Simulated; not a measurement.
# ThTe (CsCl type): zero-pressure volume and bulk modulus with r²SCAN + D3(BJ)-ATM

What volume and stiffness does r²SCAN + D3(BJ)-ATM give for ThTe (CsCl type)?

Program: an electronic-structure code. Level of theory: DFT r²SCAN + D3(BJ)-ATM, scalar-relativistic, plane waves, PAW. These are calculated values, not measurements.

## (1) The system as given

It takes space group Pm-3m (No. 221, cubic). The conventional cell has a = 3.827 Å, b = 3.827 Å, c = 3.827 Å, α = 90.00°, β = 90.00°, γ = 90.00°. Th (site symmetry m-3m) is surrounded by 8 Te at 3.31 Å. Around Te (site symmetry m-3m) lie 8 Th at 3.31 Å.

As a file:

```
Th Te
1.0
     3.82700    0.00000    0.00000
     0.00000    3.82700    0.00000
     0.00000    0.00000    3.82700
Th Te
1 1
Direct
  0.00000 0.00000 0.00000
  0.50000 0.50000 0.50000
```

An earlier run on this cell at PBE gave 1.43 GPa at 28.025 Å³/atom (6×6×6 mesh), metallic.

## (2) At the given cell

File input.yaml:

```yaml
crystal:
  lattice:
    - [3.8270006763, 0.0, 0.0]
    - [0.0, 3.8270006763, 0.0]
    - [0.0, 0.0, 3.8270006763]
  atoms:
    - { symbol: Th, position: [0.0, 0.0, 0.0] }
    - { symbol: Te, position: [0.5, 0.5, 0.5] }
basis:
  ecutwfc: 500
  ecutrho_ratio: 4
kpoints:
  mp_grid: { grid: [6, 6, 6] }
hamiltonian:
  xc: r2scan
  dispersion: d3bjatm
scf:
  occupations: { method: gaussian, width: 0.05 }
output:
  forces: true
  stress: true
  eigenvalues: true
```

Command:

```sh
$ dft run input.yaml --threads 4 --pin off --max-ram 6144MiB --backend cpu --events-out ev --progress --plain --runs-dir out
```

Output, cut to the lines that bear on the results:

```text
Warning: RAYON_NUM_THREADS=4 ignored (pool sized by the plan → 4); use --threads N
[...]
Pseudopotentials: kind: paw
Pseudopotential: Th, paw, valence charge 12, recommended cutoff 500 eV (meta_gga), Th.paw
Pseudopotential: Te, paw, valence charge 16, recommended cutoff 500 eV (meta_gga), Te.paw
Functional definition: r2SCAN
[...]
Crystal: 2 atoms, lattice volume = 56.050 Å³
Basis set: ecut = 500 eV, 1365 PW (Γ), exchange–correlation on 120×120×120 points (64 copies of the dense FFT grid, shifted against one another)
Bands: 18, of which v1, the nominal top of the filled ones, is band 14 counted from 1 (13 counted from 0)
Symmetry: 48 space group operations
Space group: Pm-3m (ITA 221), of the structure as read, at distance tolerance 3.8e-5 Å
k-points: 20 of 216
[...]
SCF iter   1: F=—  HF=-20242.295704 eV  |F-HF|=—  |Δ(HF+E_count)|=         —  Δρ=1.07e-2  dr2=8.61e-2  dr2_τ=7.40e-3  ethr=1.77e-3  ⟨swp⟩=5.5  Hψ=1661  notcnv=0
[...]
SCF iter   7: F=-20242.378575 eV  HF=-20242.378575 eV  |F-HF|=8.69e-9  |Δ(HF+E_count)|=   1.83e-7  Δρ=7.93e-6  dr2=5.15e-8  dr2_τ=6.86e-10  ethr=3.57e-10  ⟨swp⟩=5.8  Hψ=1978  notcnv=0
[...]
SCF converged after 7 iterations
Free energy (F): -20242.378575 eV
[...]
E sigma→0 (E₀):  -20242.378575 eV
Fermi energy:    15.835045 eV
[...]
--- Forces (eV/Å), atoms counted from 1 ---
  atom   1  Th     0.00000000    -0.00000000    -0.00000000
  atom   2  Te     0.00000000    -0.00000000    -0.00000000
[...]
--- Stress (GPa, compression-positive) ---
        1.108860       0.000000       0.000000
       -0.000000       1.108860       0.000000
        0.000000       0.000000       1.108860
  P = ⅓ Tr σ = 1.1089 GPa (11.089 kbar)
--- Band table (eV; the first three rows and the last of 20) ---
  k-point 0: bands = ["-25.5299", "-22.6800", "-22.6800", "-22.6800", "-22.6729", "-22.6729", "-2.7863", "-2.7863", "-2.7863", "2.0377", "13.5252", "13.5252", "13.5732", "13.5732", "13.5732", "17.3811", "17.3811", "17.3811"]
[...]
```

Wall time 0.77 s (4 threads of Intel Xeon 6975P-C (Granite Rapids), shared host); peak memory 0.53 GiB.

Result: volume 28.025 Å³/atom, pressure 1.11 GPa, no gap.

## (3) Stepping to 28.232 Å³/atom

input.yaml, as its differences from that of step 2:

```diff
@@ -2,5 +2,5 @@
   lattice:
-    - [3.8270006763, 0.0, 0.0]
-    - [0.0, 3.8270006763, 0.0]
-    - [0.0, 0.0, 3.8270006763]
+    - [3.8364077764, 0.0, 0.0]
+    - [0.0, 3.8364077764, 0.0]
+    - [0.0, 0.0, 3.8364077764]
   atoms:
```

Command:

```sh
$ dft run input.yaml --threads 4 --pin off --max-ram 6144MiB --backend cpu --events-out ev --progress --plain --runs-dir out
```

Output, cut to the lines that bear on the results:

```text
Warning: RAYON_NUM_THREADS=4 ignored (pool sized by the plan → 4); use --threads N
[...]
Pseudopotentials: kind: paw
Pseudopotential: Th, paw, valence charge 12, recommended cutoff 500 eV (meta_gga), Th.paw
Pseudopotential: Te, paw, valence charge 16, recommended cutoff 500 eV (meta_gga), Te.paw
Functional definition: r2SCAN
[...]
Crystal: 2 atoms, lattice volume = 56.464 Å³
Basis set: ecut = 500 eV, 1365 PW (Γ), exchange–correlation on 120×120×120 points (64 copies of the dense FFT grid, shifted against one another)
Bands: 18, of which v1, the nominal top of the filled ones, is band 14 counted from 1 (13 counted from 0)
Symmetry: 48 space group operations
Space group: Pm-3m (ITA 221), of the structure as read, at distance tolerance 3.8e-5 Å
k-points: 20 of 216
[...]
SCF iter   1: F=—  HF=-20242.300139 eV  |F-HF|=—  |Δ(HF+E_count)|=         —  Δρ=1.07e-2  dr2=8.81e-2  dr2_τ=7.35e-3  ethr=1.77e-3  ⟨swp⟩=5.5  Hψ=1670  notcnv=0
[...]
SCF iter   7: F=-20242.380531 eV  HF=-20242.380531 eV  |F-HF|=7.12e-9  |Δ(HF+E_count)|=   1.88e-7  Δρ=7.93e-6  dr2=5.26e-8  dr2_τ=6.94e-10  ethr=3.57e-10  ⟨swp⟩=5.8  Hψ=1990  notcnv=0
[...]
SCF converged after 7 iterations
Free energy (F): -20242.380531 eV
[...]
E sigma→0 (E₀):  -20242.380531 eV
Fermi energy:    15.702954 eV
[...]
--- Forces (eV/Å), atoms counted from 1 ---
  atom   1  Th    -0.00000000    -0.00000000    -0.00000000
  atom   2  Te     0.00000000    -0.00000000     0.00000000
[...]
--- Stress (GPa, compression-positive) ---
        0.419158       0.000000      -0.000000
        0.000000       0.419158       0.000000
        0.000000       0.000000       0.419158
  P = ⅓ Tr σ = 0.4192 GPa (4.192 kbar)
--- Band table (eV; the first three rows and the last of 20) ---
  k-point 0: bands = ["-25.6834", "-22.8033", "-22.8033", "-22.8033", "-22.7962", "-22.7962", "-2.9379", "-2.9379", "-2.9379", "1.9424", "13.4181", "13.4181", "13.4394", "13.4394", "13.4394", "17.2363", "17.2363", "17.2363"]
[...]
```

It took 0.75 s on 4 threads of Intel Xeon 6975P-C (Granite Rapids), shared host; peak memory 0.53 GiB.

This gives: volume 28.232 Å³/atom, pressure 0.42 GPa, no gap.

## (4) Stepping to 28.362 Å³/atom

input.yaml, as its differences from that of step 3:

```diff
@@ -2,5 +2,5 @@
   lattice:
-    - [3.8364077764, 0.0, 0.0]
-    - [0.0, 3.8364077764, 0.0]
-    - [0.0, 0.0, 3.8364077764]
+    - [3.8422926881, 0.0, 0.0]
+    - [0.0, 3.8422926881, 0.0]
+    - [0.0, 0.0, 3.8422926881]
   atoms:
```

Command:

```sh
$ dft run input.yaml --threads 4 --pin off --max-ram 6144MiB --backend cpu --events-out ev --progress --plain --runs-dir out
```

Output, cut to the lines that bear on the results:

```text
Warning: RAYON_NUM_THREADS=4 ignored (pool sized by the plan → 4); use --threads N
[...]
Pseudopotentials: kind: paw
Pseudopotential: Th, paw, valence charge 12, recommended cutoff 500 eV (meta_gga), Th.paw
Pseudopotential: Te, paw, valence charge 16, recommended cutoff 500 eV (meta_gga), Te.paw
Functional definition: r2SCAN
[...]
Crystal: 2 atoms, lattice volume = 56.725 Å³
Basis set: ecut = 500 eV, 1419 PW (Γ), exchange–correlation on 120×120×120 points (64 copies of the dense FFT grid, shifted against one another)
Bands: 18, of which v1, the nominal top of the filled ones, is band 14 counted from 1 (13 counted from 0)
Symmetry: 48 space group operations
Space group: Pm-3m (ITA 221), of the structure as read, at distance tolerance 3.8e-5 Å
k-points: 20 of 216
[...]
SCF iter   1: F=—  HF=-20242.302155 eV  |F-HF|=—  |Δ(HF+E_count)|=         —  Δρ=1.08e-2  dr2=8.97e-2  dr2_τ=7.32e-3  ethr=1.77e-3  ⟨swp⟩=5.5  Hψ=1680  notcnv=0
[...]
SCF iter   7: F=-20242.380883 eV  HF=-20242.380883 eV  |F-HF|=8.66e-9  |Δ(HF+E_count)|=   8.40e-8  Δρ=8.04e-6  dr2=5.33e-8  dr2_τ=7.39e-10  ethr=3.57e-10  ⟨swp⟩=5.6  Hψ=2006  notcnv=0
[...]
SCF converged after 7 iterations
Free energy (F): -20242.380883 eV
[...]
E sigma→0 (E₀):  -20242.380883 eV
Fermi energy:    15.620348 eV
[...]
--- Forces (eV/Å), atoms counted from 1 ---
  atom   1  Th    -0.00000000    -0.00000000    -0.00000000
  atom   2  Te     0.00000000    -0.00000000     0.00000000
[...]
--- Stress (GPa, compression-positive) ---
       -0.000559      -0.000000       0.000000
       -0.000000      -0.000559       0.000000
       -0.000000       0.000000      -0.000559
  P = ⅓ Tr σ = -0.0006 GPa (-0.006 kbar)
--- Band table (eV; the first three rows and the last of 20) ---
  k-point 0: bands = ["-25.7788", "-22.8799", "-22.8799", "-22.8799", "-22.8729", "-22.8729", "-3.0322", "-3.0322", "-3.0322", "1.8833", "13.3514", "13.3514", "13.3565", "13.3565", "13.3565", "17.1462", "17.1462", "17.1462"]
[...]
```

It took 0.77 s on 4 threads of Intel Xeon 6975P-C (Granite Rapids), shared host; peak memory 0.52 GiB.

Read off: volume 28.362 Å³/atom, pressure 0.00 GPa, no gap.

## (5) Volume × 0.98 of the new zero

input.yaml, as its differences from that of step 4:

```diff
@@ -2,5 +2,5 @@
   lattice:
-    - [3.8422926881, 0.0, 0.0]
-    - [0.0, 3.8422926881, 0.0]
-    - [0.0, 0.0, 3.8422926881]
+    - [3.8165047118, 0.0, 0.0]
+    - [0.0, 3.8165047118, 0.0]
+    - [0.0, 0.0, 3.8165047118]
   atoms:
```

Command:

```sh
$ dft run input.yaml --threads 4 --pin off --max-ram 6144MiB --backend cpu --events-out ev --progress --plain --runs-dir out
```

Output, cut to the lines that bear on the results:

```text
Warning: RAYON_NUM_THREADS=4 ignored (pool sized by the plan → 4); use --threads N
[...]
Pseudopotentials: kind: paw
Pseudopotential: Th, paw, valence charge 12, recommended cutoff 500 eV (meta_gga), Th.paw
Pseudopotential: Te, paw, valence charge 16, recommended cutoff 500 eV (meta_gga), Te.paw
Functional definition: r2SCAN
[...]
Crystal: 2 atoms, lattice volume = 55.590 Å³
Basis set: ecut = 500 eV, 1365 PW (Γ), exchange–correlation on 120×120×120 points (64 copies of the dense FFT grid, shifted against one another)
Bands: 18, of which v1, the nominal top of the filled ones, is band 14 counted from 1 (13 counted from 0)
Symmetry: 48 space group operations
Space group: Pm-3m (ITA 221), of the structure as read, at distance tolerance 3.8e-5 Å
k-points: 20 of 216
[...]
SCF iter   1: F=—  HF=-20242.288518 eV  |F-HF|=—  |Δ(HF+E_count)|=         —  Δρ=1.07e-2  dr2=8.38e-2  dr2_τ=7.46e-3  ethr=1.77e-3  ⟨swp⟩=5.5  Hψ=1658  notcnv=0
[...]
SCF iter   7: F=-20242.374264 eV  HF=-20242.374264 eV  |F-HF|=9.61e-9  |Δ(HF+E_count)|=   1.93e-7  Δρ=7.91e-6  dr2=5.01e-8  dr2_τ=6.75e-10  ethr=3.57e-10  ⟨swp⟩=5.7  Hψ=1938  notcnv=0
[...]
SCF converged after 7 iterations
Free energy (F): -20242.374264 eV
[...]
E sigma→0 (E₀):  -20242.374264 eV
Fermi energy:    15.983298 eV
[...]
--- Forces (eV/Å), atoms counted from 1 ---
  atom   1  Th    -0.00000000     0.00000000    -0.00000000
  atom   2  Te     0.00000000     0.00000000    -0.00000000
[...]
--- Stress (GPa, compression-positive) ---
        1.906147       0.000000       0.000000
        0.000000       1.906147       0.000000
       -0.000000       0.000000       1.906147
  P = ⅓ Tr σ = 1.9061 GPa (19.061 kbar)
--- Band table (eV; the first three rows and the last of 20) ---
  k-point 0: bands = ["-25.3574", "-22.5411", "-22.5411", "-22.5411", "-22.5340", "-22.5340", "-2.6158", "-2.6158", "-2.6158", "2.1452", "13.6457", "13.6457", "13.7240", "13.7240", "13.7240", "17.5440", "17.5440", "17.5440"]
[...]
```

It took 0.76 s on 4 threads of Intel Xeon 6975P-C (Granite Rapids), shared host; peak memory 0.53 GiB.

Read off: volume 27.795 Å³/atom, pressure 1.91 GPa, a metal on this mesh.

## (6) Volume × 1.02 of the new zero

input.yaml, as its differences from that of step 5:

```diff
@@ -2,5 +2,5 @@
   lattice:
-    - [3.8165047118, 0.0, 0.0]
-    - [0.0, 3.8165047118, 0.0]
-    - [0.0, 0.0, 3.8165047118]
+    - [3.8677390766, 0.0, 0.0]
+    - [0.0, 3.8677390766, 0.0]
+    - [0.0, 0.0, 3.8677390766]
   atoms:
```

Command:

```sh
$ dft run input.yaml --threads 4 --pin off --max-ram 6144MiB --backend cpu --events-out ev --progress --plain --runs-dir out
```

Output, cut to the lines that bear on the results:

```text
Warning: RAYON_NUM_THREADS=4 ignored (pool sized by the plan → 4); use --threads N
[...]
Pseudopotentials: kind: paw
Pseudopotential: Th, paw, valence charge 12, recommended cutoff 500 eV (meta_gga), Th.paw
Pseudopotential: Te, paw, valence charge 16, recommended cutoff 500 eV (meta_gga), Te.paw
Functional definition: r2SCAN
[...]
Crystal: 2 atoms, lattice volume = 57.859 Å³
Basis set: ecut = 500 eV, 1419 PW (Γ), exchange–correlation on 120×120×120 points (64 copies of the dense FFT grid, shifted against one another)
Bands: 18, of which v1, the nominal top of the filled ones, is band 14 counted from 1 (13 counted from 0)
Symmetry: 48 space group operations
Space group: Pm-3m (ITA 221), of the structure as read, at distance tolerance 3.9e-5 Å
k-points: 20 of 216
[...]
SCF iter   1: F=—  HF=-20242.303031 eV  |F-HF|=—  |Δ(HF+E_count)|=         —  Δρ=1.09e-2  dr2=9.59e-2  dr2_τ=7.25e-3  ethr=1.77e-3  ⟨swp⟩=5.6  Hψ=1676  notcnv=0
[...]
SCF iter   7: F=-20242.374716 eV  HF=-20242.374716 eV  |F-HF|=9.72e-9  |Δ(HF+E_count)|=   3.35e-8  Δρ=7.50e-6  dr2=4.58e-8  dr2_τ=7.13e-10  ethr=3.57e-10  ⟨swp⟩=5.8  Hψ=2009  notcnv=0
[...]
SCF converged after 7 iterations
Free energy (F): -20242.374716 eV
[...]
E sigma→0 (E₀):  -20242.374716 eV
Fermi energy:    15.264555 eV
[...]
--- Forces (eV/Å), atoms counted from 1 ---
  atom   1  Th    -0.00000000    -0.00000000     0.00000000
  atom   2  Te     0.00000000    -0.00000000    -0.00000000
[...]
--- Stress (GPa, compression-positive) ---
       -1.716164       0.000000       0.000000
       -0.000000      -1.716164       0.000000
        0.000000       0.000000      -1.716164
  P = ⅓ Tr σ = -1.7162 GPa (-17.162 kbar)
--- Band table (eV; the first three rows and the last of 20) ---
  k-point 0: bands = ["-26.1865", "-23.2063", "-23.2063", "-23.2063", "-23.1994", "-23.1994", "-3.4348", "-3.4348", "-3.4348", "1.6314", "13.0040", "13.0040", "13.0040", "13.0674", "13.0674", "16.7611", "16.7611", "16.7611"]
[...]
```

Wall time 0.86 s (4 threads of Intel Xeon 6975P-C (Granite Rapids), shared host); peak memory 0.53 GiB.

Result: volume 28.930 Å³/atom, pressure -1.72 GPa, a metal on this mesh.

## (7) Volume × 0.96 of the new zero

input.yaml, as its differences from that of step 6:

```diff
@@ -2,5 +2,5 @@
   lattice:
-    - [3.8677390766, 0.0, 0.0]
-    - [0.0, 3.8677390766, 0.0]
-    - [0.0, 0.0, 3.8677390766]
+    - [3.7903634482, 0.0, 0.0]
+    - [0.0, 3.7903634482, 0.0]
+    - [0.0, 0.0, 3.7903634482]
   atoms:
```

Command:

```sh
$ dft run input.yaml --threads 4 --pin off --max-ram 6144MiB --backend cpu --events-out ev --progress --plain --runs-dir out
```

Output, cut to the lines that bear on the results:

```text
Warning: RAYON_NUM_THREADS=4 ignored (pool sized by the plan → 4); use --threads N
[...]
Pseudopotentials: kind: paw
Pseudopotential: Th, paw, valence charge 12, recommended cutoff 500 eV (meta_gga), Th.paw
Pseudopotential: Te, paw, valence charge 16, recommended cutoff 500 eV (meta_gga), Te.paw
Functional definition: r2SCAN
[...]
Crystal: 2 atoms, lattice volume = 54.456 Å³
Basis set: ecut = 500 eV, 1357 PW (Γ), exchange–correlation on 120×120×120 points (64 copies of the dense FFT grid, shifted against one another)
Bands: 18, of which v1, the nominal top of the filled ones, is band 14 counted from 1 (13 counted from 0)
Symmetry: 48 space group operations
Space group: Pm-3m (ITA 221), of the structure as read, at distance tolerance 3.8e-5 Å
k-points: 20 of 216
[...]
SCF iter   1: F=—  HF=-20242.260694 eV  |F-HF|=—  |Δ(HF+E_count)|=         —  Δρ=1.06e-2  dr2=7.77e-2  dr2_τ=7.68e-3  ethr=1.77e-3  ⟨swp⟩=5.7  Hψ=1664  notcnv=0
[...]
SCF iter   7: F=-20242.353408 eV  HF=-20242.353408 eV  |F-HF|=1.01e-8  |Δ(HF+E_count)|=   2.53e-7  Δρ=7.65e-6  dr2=4.50e-8  dr2_τ=5.90e-10  ethr=3.57e-10  ⟨swp⟩=5.7  Hψ=1913  notcnv=0
[...]
SCF converged after 7 iterations
Free energy (F): -20242.353408 eV
[...]
E sigma→0 (E₀):  -20242.353408 eV
Fermi energy:    16.358535 eV
[...]
--- Forces (eV/Å), atoms counted from 1 ---
  atom   1  Th     0.00000000    -0.00000000    -0.00000000
  atom   2  Te    -0.00000000    -0.00000000    -0.00000000
[...]
--- Stress (GPa, compression-positive) ---
        4.025114      -0.000000       0.000000
        0.000000       4.025114       0.000000
        0.000000       0.000000       4.025114
  P = ⅓ Tr σ = 4.0251 GPa (40.251 kbar)
--- Band table (eV; the first three rows and the last of 20) ---
  k-point 0: bands = ["-24.9216", "-22.1895", "-22.1895", "-22.1895", "-22.1822", "-22.1822", "-2.1852", "-2.1852", "-2.1852", "2.4179", "13.9506", "13.9506", "14.1076", "14.1076", "14.1076", "17.9551", "17.9551", "17.9551"]
[...]
```

Run time: 0.76 s. Hardware: 4 threads of Intel Xeon 6975P-C (Granite Rapids), shared host; peak memory 0.53 GiB.

Result: volume 27.228 Å³/atom, pressure 4.03 GPa, no gap.

## (8) Volume × 1.04 of the new zero

input.yaml, as its differences from that of step 7:

```diff
@@ -2,5 +2,5 @@
   lattice:
-    - [3.7903634482, 0.0, 0.0]
-    - [0.0, 3.7903634482, 0.0]
-    - [0.0, 0.0, 3.7903634482]
+    - [3.8928549692, 0.0, 0.0]
+    - [0.0, 3.8928549692, 0.0]
+    - [0.0, 0.0, 3.8928549692]
   atoms:
```

Command:

```sh
$ dft run input.yaml --threads 4 --pin off --max-ram 6144MiB --backend cpu --events-out ev --progress --plain --runs-dir out
```

Output, cut to the lines that bear on the results:

```text
Warning: RAYON_NUM_THREADS=4 ignored (pool sized by the plan → 4); use --threads N
[...]
Pseudopotentials: kind: paw
Pseudopotential: Th, paw, valence charge 12, recommended cutoff 500 eV (meta_gga), Th.paw
Pseudopotential: Te, paw, valence charge 16, recommended cutoff 500 eV (meta_gga), Te.paw
Functional definition: r2SCAN
[...]
Crystal: 2 atoms, lattice volume = 58.994 Å³
Basis set: ecut = 500 eV, 1503 PW (Γ), exchange–correlation on 120×120×120 points (64 copies of the dense FFT grid, shifted against one another)
Bands: 18, of which v1, the nominal top of the filled ones, is band 14 counted from 1 (13 counted from 0)
Symmetry: 48 space group operations
Space group: Pm-3m (ITA 221), of the structure as read, at distance tolerance 3.9e-5 Å
k-points: 20 of 216
[...]
SCF iter   1: F=—  HF=-20242.292545 eV  |F-HF|=—  |Δ(HF+E_count)|=         —  Δρ=1.10e-2  dr2=1.02e-1  dr2_τ=7.23e-3  ethr=1.77e-3  ⟨swp⟩=5.5  Hψ=1658  notcnv=0
[...]
SCF iter   7: F=-20242.356985 eV  HF=-20242.356985 eV  |F-HF|=9.58e-9  |Δ(HF+E_count)|=   1.05e-8  Δρ=6.82e-6  dr2=3.78e-8  dr2_τ=6.22e-10  ethr=3.57e-10  ⟨swp⟩=5.9  Hψ=1989  notcnv=0
[...]
SCF converged after 7 iterations
Free energy (F): -20242.356985 eV
[...]
E sigma→0 (E₀):  -20242.356985 eV
Fermi energy:    14.920857 eV
[...]
--- Forces (eV/Å), atoms counted from 1 ---
  atom   1  Th    -0.00000000     0.00000000     0.00000000
  atom   2  Te     0.00000000    -0.00000000    -0.00000000
[...]
--- Stress (GPa, compression-positive) ---
       -3.258758       0.000000       0.000000
        0.000000      -3.258758       0.000000
        0.000000       0.000000      -3.258758
  P = ⅓ Tr σ = -3.2588 GPa (-32.588 kbar)
--- Band table (eV; the first three rows and the last of 20) ---
  k-point 0: bands = ["-26.5810", "-23.5211", "-23.5211", "-23.5211", "-23.5144", "-23.5144", "-3.8247", "-3.8247", "-3.8247", "1.3891", "12.6657", "12.6657", "12.6657", "12.7930", "12.7930", "16.3883", "16.3883", "16.3883"]
[...]
```

Run time: 0.78 s. Hardware: 4 threads of Intel Xeon 6975P-C (Granite Rapids), shared host; peak memory 0.54 GiB.

This gives: volume 29.497 Å³/atom, pressure -3.26 GPa, a metal on this mesh.

## (9) Energy and pressure against volume

Energies have the smearing extrapolated to zero and count from the lowest point.

```
volume (Å³/atom)  energy (meV/atom)  pressure (GPa)
          27.228              13.74            4.03
          27.795               3.31            1.91
          28.362               0.00            0.00
          28.930               3.08           -1.72
          29.497              11.95           -3.26
```

volume (Å³/atom), energy (meV/atom) and a bar:
```
    27.23       13.7 ##############################
    27.80        3.3 #######
    28.36        0.0 
    28.93        3.1 #######
    29.50       11.9 ##########################
```

## (10) Results

| quantity | value |
| --- | --- |
| V0 | 28.362 Å³/atom |
| B0 | 90 GPa |
| gap on the mesh | none (metal) |
| dispersion energy | -229 meV/atom |
| time in all | 5.5 s |

**Reading.** r²SCAN + D3(BJ)-ATM puts the minimum at 28.36 Å³/atom, +1.2 % from the cell given, which stood at 1.4 GPa under PBE, with a bulk modulus of 90 GPa. Spin–orbit coupling is left out, though the cell holds Th; in elements this heavy it can shift levels and gaps by tenths of an eV.
